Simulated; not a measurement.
Level of theory: DFT PBE, scalar-relativistic, plane waves, PAW. All cells share a 420 eV cutoff and Γ-centred k meshes spaced at most about 0.3 Å⁻¹ (about 0.25 or finer for metals, 2π included). No spin polarisation.

All energies are static (0 K, no zero-point motion).

**Question.** Which of these relaxed structures of Ca2TaO4 is the lowest in energy?
A.

```cif
data_structure
_symmetry_space_group_name_H-M 'Fd-3m:1'
_symmetry_Int_Tables_number 227
_cell_length_a 9.4278
_cell_length_b 9.4278
_cell_length_c 9.4278
_cell_angle_alpha 90.000
_cell_angle_beta 90.000
_cell_angle_gamma 90.000
_cell_volume 837.97
loop_
_atom_site_label
_atom_site_type_symbol
_atom_site_symmetry_multiplicity
_atom_site_Wyckoff_symbol
_atom_site_fract_x
_atom_site_fract_y
_atom_site_fract_z
_atom_site_occupancy
Ca1 Ca 16 d 0.12500 0.87500 0.37500 1
Ta1 Ta 8 a 0.25000 0.25000 0.25000 1
O1 O 32 e 0.13386 0.13386 0.36614 1
```

B.

```cif
data_structure
_symmetry_space_group_name_H-M 'I4/mmm'
_symmetry_Int_Tables_number 139
_cell_length_a 4.0097
_cell_length_b 4.0097
_cell_length_c 12.0006
_cell_angle_alpha 90.000
_cell_angle_beta 90.000
_cell_angle_gamma 90.000
_cell_volume 192.94
loop_
_atom_site_label
_atom_site_type_symbol
_atom_site_symmetry_multiplicity
_atom_site_Wyckoff_symbol
_atom_site_fract_x
_atom_site_fract_y
_atom_site_fract_z
_atom_site_occupancy
Ca1 Ca 4 e 0.00000 0.00000 0.35324 1
Ta1 Ta 2 a 0.00000 0.00000 0.00000 1
O1 O 4 e 0.00000 0.00000 0.16993 1
O2 O 4 c 0.00000 0.50000 0.00000 1
```

**Answer.** B. The other, A, lies 64 meV/atom higher. Forms: B I4/mmm; A Fd-3m. Counting O atoms around Ca and Ta (those within 1.25 times the shortest such distance or 1.15 times the sum of covalent radii; a plus sign parts nearer from farther groups): B has Ca 1+4, Ta 6; A has Ca 6, Ta 4. Both come from invented guesses. The lowest form computed isn't among them: it has space group Pbam (No. 55), 13.0 Å³/atom and lies 49 meV/atom below the best shown.

Spin–orbit coupling, which can matter for Ta, is left out. In I4/mmm an odd number of electrons in the primitive cell allows no gap without spin; a larger cell or a magnetic state could open one. A magnetic state wasn't ruled out in cells without spin, among them I4/mmm. Cells relaxed within their symmetry can be saddle points. Some types were kept out of the candidates beforehand, so the set may lack a known form.
